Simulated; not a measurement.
An ordered 4-atom cell of SrTe2Pb on the rocksalt lattice (R-3m), relaxed with r2SCAN, was run under altered settings. All numbers are computed, without spin polarisation but where a row says otherwise.

```
CELL_PARAMETERS angstrom
2.34393 1.35327 7.67892
-2.34393 1.35327 7.67892
0.00000 -2.70654 7.67892
ATOMIC_POSITIONS crystal
Pb 0.00000 0.00000 0.00000
Sr 0.50000 0.50000 0.50000
Te 0.25165 0.25165 0.25165
Te 0.74835 0.74835 0.74835
```

The base run's other keys:
```yaml
kpoints:
  mp_grid: { grid: [4, 4, 4] }
hamiltonian:
  xc: hse06
scf:
  occupations: { method: fixed }
  n_extra_bands: 5
```

It takes 15 iterations with 2881 plane waves at 420 eV and 13 k points, and leaves a mean stress of -0.24 GPa. The gap over this mesh is 2.138 eV. It ran on 4 threads of Arm Neoverse V1 (shared host).

Outcomes, with energy and stress as changes against the base:
```csv
setting,outcome,ΔF (meV/atom),Δ mean stress (GPa),gap on the mesh (eV),iterations,wall time
"PBE hybrid, exx coeff 0.1, unscreened",converged,–,+0.4,2.022,14,41 s
"PBE hybrid, exx coeff 0.3, unscreened",converged,–,-0.1,2.990,17,42 s
scf.occupations: gaussian 0.2,converged,0.0,0.0,2.138,15,43 s
"kpoints.mp_grid.shift: [0, 0, 0.5]","converged, warned",-3.1,0.0,2.633,16,68 s
```
A dash marks a value that wasn't obtained or can't be compared. Stress is positive in compression. Its mean hides that meshes of lower symmetry stress the axes unequally. The base took 45 s.

- PBE hybrid, exx coeff 0.1, unscreened. That is 10 % exact exchange, at all ranges, against HSE06's 25 % screened at 0.208 1/Å. The mean stress moves by +0.4 GPa and the gap on the mesh by -0.116 eV (to 2.022). Totals of different functionals aren't comparable.
- PBE hybrid, exx coeff 0.3, unscreened. That is 30 % exact exchange, at all ranges, against HSE06's 25 % screened at 0.208 1/Å. The mean stress moves by -0.1 GPa and the gap on the mesh by +0.852 eV (to 2.990). Totals of different functionals aren't comparable.
- kpoints.mp_grid.shift: [0, 0, 0.5]. The free energy moves by -3.1 meV an atom, the mean stress by 0.0 GPa and the gap on the mesh by +0.495 eV (to 2.633). The mesh breaks the crystal's symmetry, so the stress, and any force that symmetry no longer fixes, lose it too. The gap changes mostly because other points are sampled; a mesh that misses a band edge overestimates it. Warned: symmetry narrowed by mesh.

Within 1 meV an atom, 0.1 GPa and 0.005 eV of the base stay: scf.occupations: gaussian 0.2.

Spin-orbit coupling is left out; in compounds of Pb, Bi, Tl or Hg it can lower a gap by up to about 1 eV, split its edges or invert the bands.

The program warns that its thresholds are loose for a hybrid's stress.
